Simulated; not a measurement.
## VF$_{2}$: relaxation

input.yaml:

```yaml
crystal:
  lattice:
    - [4.87911533, 0.0, 0.0]
    - [0.0, 4.87911533, 0.0]
    - [0.0, 0.0, 3.20729464]
  atoms:
    - { symbol: V, position: [0.0, 0.0, 0.0], spin: 2.3 }
    - { symbol: V, position: [0.5, 0.5, 0.5], spin: 2.3 }
    - { symbol: F, position: [0.304, 0.304, 0.0] }
    - { symbol: F, position: [0.696, 0.696, 0.0] }
    - { symbol: F, position: [0.804, 0.196, 0.5] }
    - { symbol: F, position: [0.196, 0.804, 0.5] }
  symmetry: { detect: false }
kpoints:
  mp_grid: { grid: [4, 4, 6], shift: [0, 0, 0] }
magnetization:
  spin_polarized: true
scf:
  occupations: { method: gaussian, width: 0.0423 }
hamiltonian:
  pseudopotentials: { kind: paw }
  xc: r2scan
basis:
  ecutwfc: 500
output:
  forces: true
  stress: true
  eigenvalues: true
relax:
  max_steps: 40
  cell: {}
```

The command:

```bash
dft run input.yaml --threads 1 --pin off --max-ram 2560MiB --backend cpu --events-out ev --progress --plain --runs-dir out
```

Origin of the cell: a known structure type with other elements, at an estimated volume, so it need not be a known compound.

The program first moved the atoms by about 0.01 Å at random, to leave a saddle point that the symmetry would hold.

Output (shortened):

```
the start keeps a symmetry that the run doesn't impose, so 6 atoms are moved at random by 1.00e-2 Å, to let the relaxation leave a saddle point. relax.escape_saddle: false keeps them in place
Pseudopotentials: kind: paw
Pseudopotential: V, paw, valence charge 13, recommended cutoff 500 eV (meta_gga), V.paw
Pseudopotential: F, paw, valence charge 7, recommended cutoff 500 eV (meta_gga), F.paw
Functional definition: r2SCAN
  exchange = r2scan_x(k0 = k0, k1 = k1, a1 = a1)
  correlation = r2scan_c
Crystal: 6 atoms, lattice volume = 76.352 Å³
Basis set: ecut = 500 eV, 1947 PW (Γ), exchange–correlation on 144×144×96 points (64 copies of the dense FFT grid, shifted against one another)
Bands: 36, of which v1, the nominal top of the filled ones, is band 27 counted from 1 (26 counted from 0)
Symmetry: 1 space group operations
[… 8 lines left out …]
Initial density: superposition of atomic densities (chi_scale 0.1, normalization cell, long waves kept (reshape's long-wave potential 0.01 eV rms))
Starting moments: Σ|m| = 4.6 μB on 2 of 6 sites
Functional: x = r2scan, c = r2scan; τ floored in thin density (d = 2e-4 eV/Å³)
SCF iter   1: F=—  HF=-9082.561290 eV  Δρ=1.55e-1  dr2=3.20e1  dr2_τ=2.56e-1  dr2_m=2.45e0  M=6.000 μB ∫|m|=6.115 μB
SCF iter   2: F=—  HF=-9079.722993 eV  Δρ=5.06e-2  dr2=7.54e0  dr2_τ=7.97e-2  dr2_m=5.43e-2  M=6.000 μB ∫|m|=6.034 μB  defer=176  κ⁻¹=1.0e0(r=1)
SCF iter   3: F=—  HF=-9079.608040 eV  Δρ=2.48e-2  dr2=1.68e0  dr2_τ=1.34e-2  dr2_m=1.25e-2  M=6.000 μB ∫|m|=6.029 μB  defer=174  κ⁻¹=5.5e-2(r=2)
SCF iter   4: F=—  HF=-9079.729615 eV  Δρ=1.34e-2  dr2=4.18e-1  dr2_τ=6.19e-3  dr2_m=8.15e-4  M=6.000 μB ∫|m|=6.032 μB  defer=162  κ⁻¹=7.1e-3(r=3)
SCF iter   5: F=—  HF=-9079.721884 eV  Δρ=6.14e-3  dr2=7.48e-2  dr2_τ=1.84e-3  dr2_m=6.75e-4  M=6.000 μB ∫|m|=6.039 μB  defer=162  κ⁻¹=7.3e-4(r=4)
SCF iter   6: F=—  HF=-9079.754719 eV  Δρ=2.92e-3  dr2=1.69e-2  dr2_τ=4.91e-4  dr2_m=1.24e-4  M=6.000 μB ∫|m|=6.036 μB  defer=162
SCF iter   7: F=—  HF=-9079.756021 eV  Δρ=2.09e-3  dr2=1.11e-2  dr2_τ=2.71e-4  dr2_m=5.52e-6  M=6.000 μB ∫|m|=6.035 μB  defer=162  κ⁻¹=1.0e0(r=1)
SCF iter   8: F=—  HF=-9079.759425 eV  Δρ=8.91e-4  dr2=2.68e-3  dr2_τ=3.11e-5  dr2_m=1.85e-5  M=6.000 μB ∫|m|=6.035 μB  defer=162  κ⁻¹=3.7e-2(r=2)
SCF iter   9: F=—  HF=-9079.760075 eV  Δρ=3.82e-4  dr2=3.99e-4  dr2_τ=6.88e-6  dr2_m=9.79e-7  M=6.000 μB ∫|m|=6.035 μB  defer=162  κ⁻¹=2.6e-3(r=3)
SCF iter  10: F=—  HF=-9079.760236 eV  Δρ=2.54e-4  dr2=1.87e-4  dr2_τ=2.82e-6  dr2_m=2.56e-7  M=6.000 μB ∫|m|=6.035 μB  defer=162  κ⁻¹=1.4e-3(r=4)
[… 2 lines left out …]
SCF iter  13: F=—  HF=-9079.882884 eV  Δρ=2.69e-2  dr2=3.53e-1  dr2_τ=1.13e-2  dr2_m=1.53e-1  M=0.000 μB ∫|m|=5.943 μB  defer=162
SCF iter  14: F=—  HF=-9079.785853 eV  Δρ=1.62e-2  dr2=1.20e-1  dr2_τ=3.83e-3  dr2_m=6.31e-2  M=0.000 μB ∫|m|=5.943 μB  defer=162  κ⁻¹=1.0e0(r=1)
SCF iter  15: F=—  HF=-9079.754933 eV  Δρ=2.82e-3  dr2=3.82e-3  dr2_τ=2.37e-4  dr2_m=2.77e-3  M=0.000 μB ∫|m|=5.934 μB  defer=162  κ⁻¹=2.8e-2(r=2)
SCF iter  16: F=—  HF=-9079.754965 eV  Δρ=1.55e-3  dr2=1.55e-3  dr2_τ=9.45e-5  dr2_m=6.41e-4  M=0.000 μB ∫|m|=5.933 μB  defer=162  κ⁻¹=3.0e-3(r=3)
SCF iter  17: F=—  HF=-9079.754812 eV  Δρ=3.93e-4  dr2=2.22e-4  dr2_τ=7.02e-6  dr2_m=2.21e-5  M=0.000 μB ∫|m|=5.933 μB  defer=162  κ⁻¹=1.3e-4(r=4)
SCF iter  18: F=—  HF=-9079.754935 eV  Δρ=1.96e-4  dr2=3.88e-5  dr2_τ=1.17e-6  dr2_m=1.47e-5  M=0.000 μB ∫|m|=5.933 μB  defer=162
SCF iter  19: F=—  HF=-9079.760263 eV  Δρ=4.77e-5  dr2=2.34e-6  dr2_τ=1.25e-7  dr2_m=2.21e-8  M=6.000 μB ∫|m|=6.035 μB  defer=147
SCF iter  20: F=—  HF=-9079.760268 eV  Δρ=3.60e-5  dr2=1.54e-6  dr2_τ=7.18e-8  dr2_m=3.11e-9  M=6.000 μB ∫|m|=6.035 μB  defer=147  κ⁻¹=1.0e0(r=1)
SCF iter  21: F=—  HF=-9079.760273 eV  Δρ=1.31e-5  dr2=3.83e-7  dr2_τ=4.47e-9  dr2_m=2.20e-9  M=6.000 μB ∫|m|=6.035 μB  defer=147  κ⁻¹=1.6e-2(r=2)
SCF iter  22: F=-9079.760273 eV  HF=-9079.760273 eV  Δρ=4.18e-6  dr2=4.93e-8  dr2_τ=6.20e-10  dr2_m=3.05e-10  M=6.000 μB ∫|m|=6.035 μB
relax step   1: F+E_penalty+E_count = -9079.760273 eV  Δ(F+E_penalty+E_count) = +0.000e0 eV  max|allowed force component| = 2.202e-1 eV/Å  Δτ_max = 0.0000 Å  P = -2.393 GPa  Ω = 76.352 Å³  (2 […]
relax step   2: F+E_penalty+E_count = -9079.788172 eV  Δ(F+E_penalty+E_count) = -2.790e-2 eV  max|allowed force component| = 1.129e-1 eV/Å  Δτ_max = 0.0134 Å  P = -1.112 GPa  Ω = 75.220 Å³  e […]
relax step   3: F+E_penalty+E_count = -9079.796014 eV  Δ(F+E_penalty+E_count) = -7.841e-3 eV  max|allowed force component| = 3.767e-3 eV/Å  Δτ_max = 0.0076 Å  P = -0.058 GPa  Ω = 74.322 Å³  e […]
relax step   4: F+E_penalty+E_count = -9079.796077 eV  Δ(F+E_penalty+E_count) = -6.383e-5 eV  max|allowed force component| = 8.392e-4 eV/Å  Δτ_max = 0.0005 Å  P = +0.007 GPa  Ω = 74.274 Å³  e […]
relax step   5: F+E_penalty+E_count = -9079.793835 eV  Δ(F+E_penalty+E_count) = +2.242e-3 eV  max|allowed force component| = 8.380e-4 eV/Å  Δτ_max = 0.0000 Å  P = +0.020 GPa  Ω = 74.274 Å³  stress off target by 2.09e-2 GPa […]
WARN: the relaxation ended near the 16 symmetry operations of its rattled start. A stable structure does so, and so can a saddle point along a move or strain that wasn't checked. `relax.rando […]
SCF 5 converged in 18 iterations: F = -9079.793835 eV  dr2 = 1.51e-11
basis re-selected at this cell: Δ(F+E_penalty+E_count) = +2.242e-3 eV, ΔP = +0.012 GPa vs the last step (what re-selecting the basis moved, of the pressure what is left beyond the Pulay corre […]
SCF converged after 18 iterations
Stability not checked: this state was not tested for a lower state beside it, because the mixer in use, unlike msr1, does not test its closes by its own steps (another_mixer; see scf.mixing.algorithm and scf.lower_state_search)
Magnetization: 6.0000 μB (30.0000 up, 24.0000 down)
Absolute magnetization: 6.0274 μB (∫|ρ↑−ρ↓|, with the PAW one-centre terms)
Spin contamination: 0.0066 ħ² per cell (⟨S²⟩ above its minimum at these occupations)
Per-site moments (μB) at R_I (Å): [(2.272838, 0.853748), (2.272873, 0.853763), (0.033563, 0.853748), (0.033557, 0.853771), (0.033562, 0.853763), (0.033557, 0.853774)]
Free energy (F): -9079.793835 eV
Harris-Foulkes:  -9079.793835 eV  (|F-HF|=1.82e-12)
Internal energy: -9079.793835 eV  (E = F + TS)
E sigma→0 (E₀):  -9079.793835 eV
Fermi energy:    9.752833 eV
--- Per-component energies (eV) ---
  E_band       = -648.441044
  E_kinetic    = 1502.661442
  E_local      = -4915.772529  (includes V_loc(G=0)·N_el)
  E_nonlocal   = 219.647716
  E_hartree    = 2009.560818
  E_xc         = -566.476024
  E_vxc        = -826.995668  (∫ρ·V_xc dr)
  E_paw        = -3068.544718  (= ΣΔE_a)
  E_vpaw       = -705.484304  (= ΣTr[D̂ρ^β])
  E_aug_tail   = 0.004567  (compensation charges beyond the density's cutoff)
  E_vtau       = 58.376029  (kinetic-family band-sum trace: ∫τ·v_τ [+ j·A + Jᵃ·Aᵃ] dr)
  E_ewald      = -4260.217979
  E_core_change = -0.657128  (= ΣΔE_core)
  E_smearing   = -0.000000  (= −TS)
  Σ components = -9079.793835   (vs F -9079.793835, Δ=0.00e0)
--- Forces (eV/Å), atoms counted from 1 ---
  atom   1  V     -0.000011    -0.000854    -0.000303
  atom   2  V      0.000125     0.000430     0.000094
  atom   3  F      0.000286     0.000239     0.000087
  atom   4  F     -0.000388    -0.000177     0.000066
  atom   5  F      0.000195     0.000043    -0.000028
  atom   6  F     -0.000220     0.000222     0.000093
  max |Σ_I F_I| component: 9.66e-5 eV/Å
--- Stress (GPa, compression-positive) ---
        0.018508       0.000869       0.000066
        0.000869       0.019298       0.000007
        0.000066       0.000008       0.020871
  P = ⅓ Tr σ = 0.0196 GPa (0.196 kbar)
--- Relaxed structure (4 steps of the walk, 4 accepted, 1 SCFs on fresh bases) ---
  F+E_penalty+E_count = -9079.793835 eV   max|allowed force component| = 8.380e-4 eV/Å   (the final SCF, on the basis selected at the relaxed cell)
  cell:  # Å, volume = 74.2737 Å³
    - [4.777343, -1.766e-5, 6.586e-6]
    - [-1.766e-5, 4.777733, -1.808e-5]
    - [4.329e-6, -1.188e-5, 3.254070]
  atoms:
    - { symbol: V, position: [0.000165, 0.000955, 0.000986] }
    - { symbol: V, position: [0.500165, 0.500940, 0.500967] }
    - { symbol: F, position: [0.306411, 0.307367, 0.000967] }
    - { symbol: F, position: [0.693930, 0.694516, 0.000970] }
    - { symbol: F, position: [0.806406, 0.194516, 0.500985] }
    - { symbol: F, position: [0.193922, 0.807368, 0.500976] }
```

Caveats: one start, so the magnetic state may not be the lowest; the displaced walk ended near the symmetry of the start; the program displaced the start to leave a saddle point.

Time: 8.3 min on 1 thread of Arm Neoverse V2, with other jobs on the host, peak memory 0.71 GiB, from the program's own first density.
